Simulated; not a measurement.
input.yaml

```yaml
crystal:
  lattice:
    - [-1.9222643455, 1.9222643455, 1.9222643455]
    - [1.9222643455, -1.9222643455, 1.9222643455]
    - [1.9222643455, 1.9222643455, -1.9222643455]
  atoms:
    - { symbol: Sn, position: [0.0, 0.0, 0.0] }
hamiltonian:
  xc: rpbe
  pseudopotentials:
    kind: paw
    paw:
      Sn: "pseudopotentials/Sn.paw"
basis:
  ecutwfc: 420
  fft_grid_basis: typed
kpoints:
  mp_grid: { grid: [13, 13, 13], shift: [0, 0, 0] }
magnetization:
  spin_polarized: false
scf:
  occupations: { method: fermi_dirac, width: 0.1 }
  lower_state_search: "off"
output:
  stress: true
```

Output

```
Engine: dft, x86_64-unknown-linux-gnu
Pseudopotentials: kind: paw
Pseudopotential: Sn, paw, valence charge 14, recommended cutoff 420 eV (normal) 
Functional definition: RPBE
  parameter kappa = 0.804
  parameter beta = 0.06672455060314922
  exchange = rpbe_x(kappa = kappa, mu = beta*pi^2/3)
  correlation = pbe_c(beta = beta)
Crystal: 1 atoms, lattice volume = 28.412 Å³
Basis set: ecut = 420 eV, 555 PW (Γ)
Bands: 11, of which v1, the nominal top of the filled ones, is band 7 counted from 1 (6 counted from 0)
Symmetry: 48 space group operations
Space group: Im-3m (ITA 229), of the structure as read, at distance tolerance 3.1e-5 Å
k-points: 84 of 2197
Non-local potential: Sn, projectors of the file, l = 0: 2, l = 1: 2, l = 2: 2, l = 3: 2
PAW form: soft (Blöchl's): semilocal exchange-correlation on the pseudo side does not see the compensation charge
PAW frozen core: Sn, regenerated for the run's functional, and the local potential with it (the file was generated under x = pbe(κ = 0.804, μ = 0.2195149727645171), c = pbe(β = 0.06672455060314922))
PAW one-centre angular grid: Sn, 590 points (default); XC on 64 Gauss nodes
Initial density: superposition of atomic densities (neutral atoms: chi_scale 0, normalization atom), corrected by the library's trained network
Initial wavefunctions: pseudopotential atomic-orbital guess
Functional: x = rpbe, c = pbe(β = 0.06672455060314922)
SCF iter   1: F=—  HF=-6032.703056 eV  |F-HF|=—  |Δ(HF+E_count)|=         —  Δρ=2.30e-3  dr2=7.39e-4  ethr=1.77e-3  ⟨swp⟩=5.0  Hψ=5351  notcnv=0
SCF iter   2: F=—  HF=-6032.702261 eV  |F-HF|=—  |Δ(HF+E_count)|=   7.95e-4  Δρ=1.02e-3  dr2=1.61e-4  ethr=5.28e-6  ⟨swp⟩=2.0  Hψ=2095  notcnv=0
SCF iter   3: F=—  HF=-6032.702276 eV  |F-HF|=—  |Δ(HF+E_count)|=   1.42e-5  Δρ=4.01e-4  dr2=3.47e-5  ethr=1.15e-6  ⟨swp⟩=1.1  Hψ=944  notcnv=0
SCF iter   4: F=—  HF=-6032.702283 eV  |F-HF|=—  |Δ(HF+E_count)|=   7.37e-6  Δρ=8.34e-5  dr2=2.70e-6  ethr=2.48e-7  ⟨swp⟩=1.0  Hψ=927  notcnv=0
iter 5 did not close the SCF: its close was put off for the readings that it lacked (scf_convergence_deferred on its scf_iter line)
SCF iter   5: F=-6032.702283 eV  HF=-6032.702283 eV  |F-HF|=1.09e-8  |Δ(HF+E_count)|=   1.33e-7  Δρ=7.16e-6  dr2=1.02e-8  ethr=1.93e-8  ⟨swp⟩=2.5  Hψ=1433  notcnv=0
SCF iter   6: F=-6032.702283 eV  HF=-6032.702283 eV  |F-HF|=2.44e-10  |Δ(HF+E_count)|=   1.13e-8  Δρ=1.20e-6  dr2=1.74e-10  ethr=7.25e-11  ⟨swp⟩=2.4  Hψ=3022  notcnv=0
SCF 1 converged in 6 iterations: F = -6032.702283 eV  dr2 = 1.74e-10
SCF converged after 6 iterations
Free energy (F): -6032.702283 eV
Harris-Foulkes:  -6032.702283 eV  (|F-HF|=2.44e-10)
Internal energy: -6032.680478 eV  (E = F + TS)
E sigma→0 (E₀):  -6032.691380 eV
Entropy (-TS):   -0.021805 eV (-21.805 meV/atom)
Fermi energy:    10.311029 eV
--- Per-component energies (eV) ---
  E_band       = -88.327906
  E_kinetic    = 185.024736
  E_local      = -852.963818  (includes V_loc(G=0)·N_el)
  E_nonlocal   = -33.407225
  E_hartree    = 530.517382
  E_xc         = -383.124962
  E_vxc        = -95.106117  (∫ρ·V_xc dr)
  E_paw        = -4142.942885  (= ΣΔE_a)
  E_vpaw       = -352.910577  (= ΣTr[D̂ρ^β])
  E_aug_tail   = -0.000000  (compensation charges beyond the density's cutoff)
  E_ewald      = -1335.809983
  E_core_change = 0.026277  (= ΣΔE_core)
  E_smearing   = -0.021805  (= −TS)
  E_closure    = 0.000000  (closes the sum)
  Σ components = -6032.702283   (vs F -6032.702283, Δ=0.00e0)
--- Stress (GPa, compression-positive) ---
        0.259101       0.000000      -0.000000
       -0.000000       0.259101       0.000000
       -0.000000      -0.000000       0.259101
  P = ⅓ Tr σ = 0.2591 GPa (2.591 kbar)
```

Cost: the RPBE equation of state behind this took 1.6 s (wall time) on 2 threads of Intel Xeon Platinum 8175M (Skylake/Cascade Lake). The host was shared with other jobs. The program was a development build.
